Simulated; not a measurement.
## CaCuO: reading a single point

```xyz
3
Lattice="3.9082 -0.0172 -0.0443 -0.0172 3.8363 0.0103 -0.0365 0.0085 3.2083" Properties=species:S:1:pos:R:3 pbc="T T T"
Ca    1.7983    1.8256    1.5102
Cu    0.0109    0.0717    0.0761
O     1.9487    3.8303    3.1888
```

Method: r2SCAN, with U_eff = 3.88 eV on Cu d, V = 1.44 eV between Cu d and O p within 2.303 Å (all-electron-ortho-atomic projectors), collinear spin; PAW, plane waves to 500 eV, 5×5×6 (shifted by 0.5, 0, 0 steps) mesh, cold occupations (width 0.1036 eV), atoms fixed.

The state carries no moments; the state need not be the lowest.

(1) Metal or insulator?

(2) What does the stress say?

(3) Describe some of the short contacts.

(4) Which atom feels the largest force, and which way?

Origin: a cell with a point defect, so it need not be a known compound. Caveats: an odd electron count with no moments left, so an order that this cell can't hold may lie lower; the k mesh is coarse if the cell is a metal.

Answers

(1) It is a metal, with about 1.2 states/eV a cell as the mean within 0.25 eV of the Fermi level.

(2) The pressure is -4.5 GPa (compression positive), so with the atoms held at these fractions the cell would first shrink; the forces are large, so a full relaxation may end otherwise. The principal stresses -13.2, -1.3, 1.0 GPa differ, so its shape would change too.

(3) Cu–O at 1.92 Å: least valence density 0.67 e/Å³ and ELF 0.20 there. Ca–O at 2.41 Å: least valence density 0.24 e/Å³ and ELF 0.08 there. These are pseudo-fields; inside the PAW spheres they differ from the all-electron ones.

(4) The largest is on Ca1: 0.89 eV/Å, components (0.77, 0.34, 0.31). It makes 116° with the line to a nearest neighbour, O3 at 2.41 Å.

Run time: the run behind this (3 atoms in its input) took 3.7 min of wall time on one thread (processor not recorded). The program was a development build.
